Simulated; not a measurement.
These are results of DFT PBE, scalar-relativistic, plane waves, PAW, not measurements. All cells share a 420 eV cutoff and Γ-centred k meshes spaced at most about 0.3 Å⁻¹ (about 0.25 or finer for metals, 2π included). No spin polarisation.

All energies are static (0 K, no zero-point motion).

Two forms of CaTa2O4 were relaxed alike.

A.

```xyz
14
Lattice="11.7586 0.0000 0.0000 0.0000 3.0011 0.0000 0.0000 0.0000 5.0274" Properties=species:S:1:pos:R:3 pbc="T T T"
Ca    0.0000    0.0000    0.0000
Ca    5.8793    0.0000    0.0000
Ta    8.8190    1.5006    4.1749
Ta    8.8190    0.0000    1.6974
Ta    2.9397    1.5006    0.8525
Ta    2.9397    0.0000    3.3299
O    10.1156    0.0000    3.3674
O     7.5223    0.0000    3.3674
O    10.1588    1.5006    0.8315
O     7.4791    1.5006    0.8315
O     4.2363    0.0000    1.6600
O     1.6430    0.0000    1.6600
O     4.2795    1.5006    4.1959
O     1.5998    1.5006    4.1959
```

B.

```xyz
7
Lattice="-2.8288 2.8288 3.0685 2.8288 -2.8288 3.0685 2.8288 2.8288 -3.0685" Properties=species:S:1:pos:R:3 pbc="T T T"
Ca    0.0000    0.0000    0.0000
Ta    0.0000    2.8288    1.5342
Ta    2.8288    0.0000    1.5342
O     1.4144    1.4144    1.5342
O     1.4144    1.4144   -1.5342
O    -1.4144    1.4144    1.5342
O     1.4144   -1.4144    1.5342
```

Question: Which is lower in energy, and by how much?

Answer: A is lower, by 148 meV/atom. A has space group Pmma (No. 51), 12.7 Å³/atom and a gap of 1.31 eV on its mesh; B has space group I4/mmm (No. 139), 14.0 Å³/atom and no gap. Counting O atoms around Ca and Ta (those within 1.25 times the shortest such distance or 1.15 times the sum of covalent radii), A has Ca 6, Ta 6 and B has Ca 8, Ta 4. The denser one is the lower, and pressure would at first widen the difference. In A, Ca is surrounded by 6 O at 2.34–2.35 Å, 2 Ca at 3.00 Å and 6 Ta at 3.39–3.41 Å; Ta on its first site is surrounded by 6 O at 2.14–2.15 Å, 6 Ta at 2.90–3.00 Å and 4 Ca at 3.41 Å; around O on its first site lie 3 Ta at 2.11–2.14 Å, 1 Ca at 2.34 Å and 1 O at 2.59 Å; 2 more sites not described. In B, around Ca lie 8 O at 2.52 Å and 8 Ta at 3.22 Å; around Ta lie 4 O at 2.00 Å, 2 Ta at 3.07 Å and 4 Ca at 3.22 Å; O is surrounded by 2 Ta at 2.00 Å and 2 Ca at 2.52 Å. Both come from invented guesses.

Spin–orbit coupling, which can matter for Ta, is left out. Kohn–Sham gaps at this level usually fall short of measured ones. Cells relaxed within their symmetry can be saddle points.
